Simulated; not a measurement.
## Structure optimisation: thallium, diamond

Level of theory: DFT, PBE, plane waves (420 eV) with PAW, scalar-relativistic.

k-point mesh 8×8×8, Fermi-Dirac smearing 0.1 eV, no spin polarisation. Cell and atoms relax.

Starting structure:

```
Tl
1.0
     0.00000    3.35755    3.35755
     3.35755    0.00000    3.35755
     3.35755    3.35755    0.00000
Tl
2
Direct
  0.12500 0.12500 0.12500
  0.87500 0.87500 0.87500
```

Problem. The pressure at the start is 4.0 GPa. By how much does the volume change?

Solution. From 37.85 to 45.35 Å³ per atom, 19.8 %. The final cell has a = 7.132 Å.

Problem. How much energy does the relaxation gain?

Solution. 76.5 meV per atom.

The PBE relaxation behind this (2 atoms in its input) took 22 s (wall time) on one thread (processor not recorded). The program was a development build.
